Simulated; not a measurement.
**Energy ranking of Ca2Al3O3 structures**

Method: DFT PBE, scalar-relativistic, plane waves, PAW. All cells share a 420 eV cutoff and Γ-centred k meshes spaced at most about 0.3 Å⁻¹ (about 0.25 or finer for metals, 2π included). No spin polarisation.

The zero of energy is the elements' standard structures at the same level (O₂ as a molecule); no fitted shifts are applied.

Temperature and zero-point effects are left out. Larger cells and other orderings weren't all tried, so the list isn't exhaustive. In P1, P-3m1 an odd number of electrons in the primitive cell allows no gap without spin; a larger cell or a magnetic state could open one. A magnetic state wasn't ruled out in cells without spin, among them P4/nmm, P1, P-3m1.

Invented guesses were relaxed alike, and ends that match in structure were merged. ΔE counts from the first row. Coordination counts O atoms around Al and Ca (those within 1.25 times the shortest such distance or 1.15 times the sum of covalent radii, 1.27 where that leaves under three; a plus sign parts nearer from farther groups; the shortest distance is added where it exceeds 1.18 times the sum of covalent radii; a slash parts the counts of unlike sites). The ends were matched against large subsets of the Crystallography Open Database and the Materials Project, so a missing match doesn't prove that a structure is unreported.

```csv
#,reached from,type and space group,atoms,Å³/atom,coordination,ΔE (meV/atom),gap on mesh (eV),in databases
1,a cell proposed by chemical analogy,P4/nmm (No. 129),16,15.0,"Ca 4/1+8, Al 4 from 3.9 Å/5/2+8+8 from 5.4 Å",0,0.00,no match
2,V2O3F3 type (P1),P1 (No. 1),8,18.5,"Ca 3, Al 1/2/3",283,0.00,no match
3,a cell proposed by chemical analogy,P-3m1 (No. 164),8,13.9,"Ca 6, Al 3 from 2.3 Å/6 from 3.8 Å",397,0.00,no match
```

The lowest: Space group P4/nmm (No. 129), tetragonal, a = 3.743 Å, c = 17.138 Å. Ca on its first site has 1 O at 2.26 Å, 8 O at 2.66 Å and 4 Al at 3.08 Å; around Ca on its second site lie 4 O at 2.39 Å and 8 Al at 3.20–3.31 Å; around Al on a site of symmetry -4m2 lie 8 Al at 2.65–2.71 Å; around Al on a site of symmetry 4mm lie 4 Al at 2.71 Å; O on a site of symmetry 4mm is surrounded by 1 Al at 1.81 Å, 1 Ca at 2.26 Å and 4 Ca at 2.66 Å; 2 more sites not described. Its energy over the elements is −2.05 eV/atom. It lies below the elements, which doesn't yet make it stable against other compounds or structures. An observed structure of this formula, if there is one, may be missing.

```cif
data_structure
_symmetry_space_group_name_H-M 'P4/nmm:1'
_symmetry_Int_Tables_number 129
_cell_length_a 3.7430
_cell_length_b 3.7430
_cell_length_c 17.1375
_cell_angle_alpha 90.000
_cell_angle_beta 90.000
_cell_angle_gamma 90.000
_cell_volume 240.09
loop_
_atom_site_label
_atom_site_type_symbol
_atom_site_symmetry_multiplicity
_atom_site_Wyckoff_symbol
_atom_site_fract_x
_atom_site_fract_y
_atom_site_fract_z
_atom_site_occupancy
Ca1 Ca 2 c 0.50000 0.00000 0.57276 1
Ca2 Ca 2 c 0.00000 0.50000 0.23047 1
Al1 Al 2 a 0.00000 0.00000 0.00000 1
Al2 Al 2 c 0.00000 0.50000 0.88591 1
Al3 Al 2 c 0.50000 0.00000 0.33526 1
O1 O 2 c 0.50000 0.00000 0.44098 1
O2 O 4 f 0.50000 0.50000 0.31675 1
```

The second: Space group P1 (No. 1), triclinic, a = 5.078 Å, b = 5.813 Å, c = 6.170 Å, α = 64.3°, β = 66.0°, γ = 87.7°. Ca on its first site has 3 O at 2.29–2.45 Å and 5 Al at 3.15–3.40 Å; around Ca on its second site lie 2 O at 2.22–2.30 Å, 1 O at 2.44 Å and 5 Al at 3.23–3.42 Å; around Al on its first site lie 1 O at 1.86 Å, 4 Al at 2.82–3.07 Å, 1 O at 2.91 Å and 1 Ca at 3.15 Å; O on its first site has 2 Al at 1.84–1.85 Å, 1 Ca at 2.29 Å and 1 Ca at 2.44 Å; 4 more sites not described. Counting O atoms around Al and Ca, the first has Ca 4/1+8, Al 4 from 3.9 Å/5/2+8+8 from 5.4 Å and the second has Ca 3, Al 1/2/3. Cells relaxed within their symmetry can be saddle points. Some candidate types were left out of the draw beforehand, so a known form may be missing.
